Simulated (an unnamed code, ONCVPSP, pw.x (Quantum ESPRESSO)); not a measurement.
## Equation-of-state test of one ONCV potential (W (Z = 74))

```json
{
  "Element": "tungsten (W)",
  "Generator": "ONCVPSP 4.0.1.1 (patched build)",
  "Type": "optimised norm-conserving Vanderbilt (ONCV)",
  "Functional": "PBE",
  "Relativity": "scalar-relativistic",
  "Frozen core": "[Kr] 4d10 4f14 5s2",
  "Valence charge": "12",
  "Reference configuration": "5p6 5d4 6s2",
  "Partial waves": "6s: rc 2.80 bohr, ncon 4, nbas 7, qcut 2.2 1/bohr, 2 projectors, debl 1.7 Ha; 5p: rc 1.65 bohr, ncon 4, nbas 8, qcut 9.6 1/bohr, 2 projectors, debl 2.6 Ha; 5d: rc 1.90 bohr, ncon 4, nbas 8, qcut 4.2 1/bohr, 2 projectors, debl 2.6 Ha",
  "Local potential": "polynomial inside 1.60 bohr (lpopt 4, dvloc0 0 Ha)",
  "Core correction": "Teter function fitted to the true core (icmod 2), fcfact 0.55"
}
```

Atomic tests: cutoffs needed: 47 Ha and 64 Ha (the cutoffs (Ha) at which the residual kinetic energy of the hardest occupied pseudo-wave falls to 1 and 0.1 mHa per electron); ghost test: no bound ghost flagged; GHOST(+) flagged for s at 10.1 eV; largest excitation error: -23 meV (all-electron minus pseudo) for 5p6 5d4 6s0 6p2, out of 4 test configurations.

Crystal test: bcc W in pw.x 7.5, no spin, 14³ k-points, Fermi–Dirac smearing 0.01 Ry, cutoffs 150/600 Ry. The reference is all-electron LAPW (unnamed code) with the same functional, mesh and smearing; V0 and B0 come from Birch–Murnaghan fits to the pressures at five volumes. Errors are pseudo minus all-electron; Δ is the rms difference of the E(V) curves that follow from these fits, minima aligned, over ±6 % about the mean V0. Mesh and smearing are coarse, so the numbers serve the comparison and aren't converged zero-temperature values; the lattice is a test structure that the element need not adopt.

| V (Å³/atom) | P all-electron (GPa) | P pseudo (GPa) |
| --- | --- | --- |
| 15.323 | 17.51 | 14.68 |
| 15.727 | 8.35 | 5.81 |
| 16.130 | 0.30 | -2.00 |
| 16.533 | -6.79 | -8.88 |
| 16.936 | -13.02 | -14.93 |

All-electron: a0 = 3.184 Å (V0 = 16.15 Å³/atom), B0 = 300.6 GPa.

Pseudopotential: mean pressure error (GPa): -2.33; a0 (Å): 3.176; a0 error (%): -0.26; B0 error (%): +0.1; Δ (meV/atom): 8.2. The largest radius (2.80 bohr) exceeds half the bond length (2.60 bohr), so the spheres overlap, which is one possible source of error among others. The generator flags a localised state at positive energy (s at 10 eV).

Problem. At the middle volume, how do free energy and pressure move when the wave cutoff is lowered (ecutrho kept at four times it)?

Solution.

| cutoff (Ry) | shift of F (meV/atom) | shift of P (GPa) |
| --- | --- | --- |
| 68 | +141.7 | -3.09 |
| 90 | +93.8 | +0.08 |
| 120 | +24.1 | -1.88 |

Input at the middle volume:

```
&control
  calculation='scf', prefix='x', pseudo_dir='./', outdir='./tmp', tstress=.true., disk_io='low'
/
&system
  ibrav=0, nat=1, ntyp=1, ecutwfc=150, ecutrho=600, nbnd=14,
  occupations='smearing', smearing='fd', degauss=0.01
/
&electrons
  conv_thr=1e-09, mixing_beta=0.4, electron_maxstep=70
/
ATOMIC_SPECIES
W 1.0 W.UPF
CELL_PARAMETERS angstrom
  -1.59168867 1.59168867 1.59168867
  1.59168867 -1.59168867 1.59168867
  1.59168867 1.59168867 -1.59168867
ATOMIC_POSITIONS crystal
W 0.0000 0.0000 0.0000
K_POINTS automatic
14 14 14 0 0 0
```

```bash
pw.x < W.scf.in > W.scf.out
```

Lines of the output:

```
Message from routine setup:
     using ibrav=0 with symmetry is DISCOURAGED, use correct ibrav instead
     lattice parameter (alat)  =       5.2098  a.u.
     unit-cell volume          =     108.8506 (a.u.)^3
     number of electrons       =        12.00
     number of Kohn-Sham states=           14
     kinetic-energy cutoff     =     150.0000  Ry
     charge density cutoff     =     600.0000  Ry
     scf convergence threshold =      1.0E-09
     Exchange-correlation= PBE
     number of k points=   104  Fermi-Dirac smearing, width (Ry)=  0.0100
     iteration #  1     ecut=   150.00 Ry     beta= 0.40
     total energy              =    -107.89566000 Ry
     estimated scf accuracy    <       0.03811182 Ry
     iteration #  2     ecut=   150.00 Ry     beta= 0.40
     total energy              =    -107.89555999 Ry
     estimated scf accuracy    <       0.00682576 Ry
     iteration #  3     ecut=   150.00 Ry     beta= 0.40
     total energy              =    -107.89632024 Ry
     estimated scf accuracy    <       0.00037254 Ry
     iteration #  4     ecut=   150.00 Ry     beta= 0.40
     total energy              =    -107.89634091 Ry
     estimated scf accuracy    <       0.00000931 Ry
     iteration #  5     ecut=   150.00 Ry     beta= 0.40
     total energy              =    -107.89634261 Ry
     estimated scf accuracy    <       0.00000039 Ry
     iteration #  6     ecut=   150.00 Ry     beta= 0.40
     total energy              =    -107.89634261 Ry
     estimated scf accuracy    <       0.00000009 Ry
     iteration #  7     ecut=   150.00 Ry     beta= 0.40
     total energy              =    -107.89634263 Ry
     estimated scf accuracy    <          2.1E-09 Ry
     iteration #  8     ecut=   150.00 Ry     beta= 0.40
     the Fermi energy is    20.9011 ev
!    total energy              =    -107.89634263 Ry
     estimated scf accuracy    <          1.5E-10 Ry
     smearing contrib. (-TS)   =      -0.00244127 Ry
     The total energy is F=E-TS. E is the sum of the following terms:
     one-electron contribution =       1.03413306 Ry
     hartree contribution      =       8.51626051 Ry
     xc contribution           =     -30.33080352 Ry
     ewald contribution        =     -87.11349141 Ry
     convergence has been achieved in   8 iterations
          total   stress  (Ry/bohr**3)                   (kbar)     P=      -20.04
```

The run at the middle volume (104 k-points, 8 iterations) took about 2.9 min on one core of a shared host (Neoverse-N1, 64 threads, 124 GiB, load 53).
